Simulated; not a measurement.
Calculated with an electronic-structure code: LuAs, settings compared

Run with:

```bash
dft run input.yaml --threads 1 --pin off --max-ram 2560MiB --backend cpu --events-out ev --progress --plain --runs-dir out
```

input.yaml:

```yaml
crystal:
  lattice:
    - [0.0, 2.82865, 2.82865]
    - [2.82865, 0.0, 2.82865]
    - [2.82865, 2.82865, 0.0]
  atoms:
    - { symbol: Lu, position: [0.0, 0.0, 0.0] }
    - { symbol: As, position: [0.5, 0.5, 0.5] }
  symmetry: { tolerance: 0.0003 }
kpoints:
  mp_grid: { grid: [6, 6, 6], shift: [0, 0, 0] }
magnetization:
  spin_polarized: false
scf:
  occupations: { method: fermi_dirac }
hamiltonian:
  pseudopotentials: { kind: paw }
  xc: r2scan
basis:
  ecutwfc: 500
output:
  forces: true
  stress: true
  eigenvalues: true
```

Origin of the cell: a known structure type with other elements, at an estimated volume, so it need not be a known compound.

The smearing width isn't typed, so it takes its default of 0.1 eV.

Output of this run (shortened):

```
Pseudopotentials: kind: paw
Pseudopotential: Lu, paw, valence charge 25, recommended cutoff 500 eV (meta_gga), Lu.paw
Pseudopotential: As, paw, valence charge 15, recommended cutoff 500 eV (meta_gga), As.paw
Functional definition: r2SCAN
  exchange = r2scan_x(k0 = k0, k1 = k1, a1 = a1)
  correlation = r2scan_c
Crystal: 2 atoms, lattice volume = 45.266 Å³
Basis set: ecut = 500 eV, 1139 PW (Γ), exchange–correlation on 120×120×120 points (64 copies of the dense FFT grid, shifted against one another)
Bands: 24, of which v1, the nominal top of the filled ones, is band 20 counted from 1 (19 counted from 0)
Symmetry: 48 space group operations
Space group: Fm-3m (ITA 225), of the structure as read, at distance tolerance 1.1e-3 Å
[… 7 lines left out …]
Initial density: superposition of atomic densities (neutral atoms: chi_scale 0, normalization atom), corrected by the library's trained network
Functional: x = r2scan, c = r2scan; τ floored in thin density (d = 2e-4 eV/Å³)
SCF iter   1: F=—  HF=-19611.683960 eV  Δρ=9.14e-3  dr2=3.91e-2  dr2_τ=1.84e-2
SCF iter   2: F=—  HF=-19611.697447 eV  Δρ=6.89e-3  dr2=1.29e-2  dr2_τ=3.19e-3
SCF iter   3: F=—  HF=-19611.683972 eV  Δρ=2.49e-3  dr2=1.27e-3  dr2_τ=2.02e-4
SCF iter   4: F=—  HF=-19611.684230 eV  Δρ=1.17e-3  dr2=2.28e-4  dr2_τ=2.47e-5
SCF iter   5: F=—  HF=-19611.684334 eV  Δρ=1.28e-4  dr2=3.47e-6  dr2_τ=1.53e-7
SCF iter   6: F=—  HF=-19611.684335 eV  Δρ=2.17e-5  dr2=8.52e-8  dr2_τ=2.02e-8
SCF iter   7: F=-19611.684335 eV  HF=-19611.684335 eV  Δρ=5.21e-6  dr2=6.04e-9  dr2_τ=5.92e-10
SCF 1 converged in 7 iterations: F = -19611.684335 eV  dr2 = 6.04e-9
SCF converged after 7 iterations
Free energy (F): -19611.684335 eV
Harris-Foulkes:  -19611.684335 eV  (|F-HF|=3.22e-9)
Internal energy: -19611.678785 eV  (E = F + TS)
E sigma→0 (E₀):  -19611.681560 eV
Entropy (-TS):   -0.005550 eV (-2.775 meV/atom)
Fermi energy:    13.489429 eV
--- Per-component energies (eV) ---
  E_band       = -195.814833
  E_kinetic    = 524.951396
  E_local      = -8181.930845  (includes V_loc(G=0)·N_el)
  E_nonlocal   = -100.987388
  E_hartree    = 3668.738959
  E_xc         = -290.993470
  E_vxc        = -379.171717  (∫ρ·V_xc dr)
  E_paw        = -9230.805218  (= ΣΔE_a)
  E_vpaw       = 583.713699  (= ΣTr[D̂ρ^β])
  E_aug_tail   = 0.000007  (compensation charges beyond the density's cutoff)
  E_vtau       = 20.134054  (kinetic-family band-sum trace: ∫τ·v_τ [+ j·A + Jᵃ·Aᵃ] dr)
  E_ewald      = -5999.872340
  E_core_change = -0.779885  (= ΣΔE_core)
  E_smearing   = -0.005550  (= −TS)
  Σ components = -19611.684335   (vs F -19611.684335, Δ=0.00e0)
--- Forces (eV/Å), atoms counted from 1 ---
  atom   1  Lu    -0.000000     0.000000    -0.000000
  atom   2  As     0.000000    -0.000000    -0.000000
  max |Σ_I F_I| component: 0.0 eV/Å
--- Stress (GPa, compression-positive) ---
        0.909136      -0.000000      -0.000000
       -0.000000       0.909136       0.000000
        0.000000      -0.000000       0.909136
  P = ⅓ Tr σ = 0.9091 GPa (9.091 kbar)
```

The same input was run again with these changes:

1. `hamiltonian.xc` r2scan → pbesol
2. `scf.occupations.method` fermi_dirac → cold; `scf.occupations.width` default → 0.01; `basis.ecutwfc` 500 → "29.4 Ry"
3. `hamiltonian.pseudopotentials` { kind: paw } → { kind: paw, source: jth }
4. `hamiltonian.hubbard` default → { sites: [{ species: Lu, l: p, u_eff: 40.0 }] }; `scf.max_iter` default → 60

| run | end | SCF iterations | P (GPa) | max force component (eV/Å) | moment (μB) | ΔE(σ→0) (meV/atom) |
| --- | --- | --- | --- | --- | --- | --- |
| base | converged | 7 | 0.91 | 0.000 | – | 0 |
| 1 | converged | 7 | -2.03 | 0.000 | – | – |
| 2 | converged | 7 | 0.95 | 0.000 | – | 2.54 |
| 3 | converged | 8 | 1.25 | 0.000 | – | – |
| 4 | converged | 9 | 8.86 | 0.000 | – | – |

Energies are compared only where functional, datasets, charge and starting cell are the same.

Not properties of the system: run 4 (an enormous U).

Caveats of the base run: no spin-orbit coupling, though heavy elements are present; the k mesh is coarse if the cell is a metal.

Run 2: the cutoff lies below the datasets' advice.
Run 3: the cutoff lies below the datasets' advice.

Time of the base run: 3.1 s on 1 thread of Arm Neoverse V2 (shared host), peak memory 0.42 GiB, from the program's own first density.
